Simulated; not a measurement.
# Structures of CsCl3: which is lowest?

Plane-wave DFT with scalar-relativistic PAW potentials, cutoff 420 eV, Γ-centred meshes chosen by cell and gap, Gaussian smearing with energies taken to zero width. Every cell was relaxed (cell and atoms) in a run of its own, within the symmetry of its start. Functional: PBE.

Relaxed structures (starts from databases or built by putting these elements on another compound's sites):
A. Pm-3m, 4 atoms in the computed cell, a = 5.007 Å; sites (symmetry × multiplicity) Cs m-3m × 1, Cl 4/mm.m × 3; start: built
B. Fm-3m, 4 atoms in the computed cell, a = 8.048 Å; sites (symmetry × multiplicity) Cs m-3m × 4, Cl -43m × 8 + m-3m × 4; start: built

Question: Rank them by energy. Could pressure change the order?

Answer:
```csv
structure,group,E − E(lowest) (meV/atom),V (Å³/atom),gap on mesh (eV)
A,Pm-3m,0.0,31.39,0.00
B,Fm-3m,27.0,32.58,0.00
```

A is lowest, 27 meV/atom under B. The lowest is also the densest of these, so pressure wouldn't bring one of the others in at first order. Other structures may lie lower than all of these, and vibrations aren't counted.

Spin-orbit coupling is left out, which matters for the bands of heavy elements. Spin polarisation was left out, and a magnetic state may lie lower.

Cost: of two timed runs behind this (PBE cell relaxation; inputs of 4 atoms), the shorter took 25 s of wall time and the longer 66 s, on one thread of Arm Neoverse N1. Launch command: `dft run input.yaml --threads 1 --pin off --max-ram 2560MiB --backend cpu --events-out ev --progress --plain --runs-dir out`. The hosts were shared, and the program was a development build.
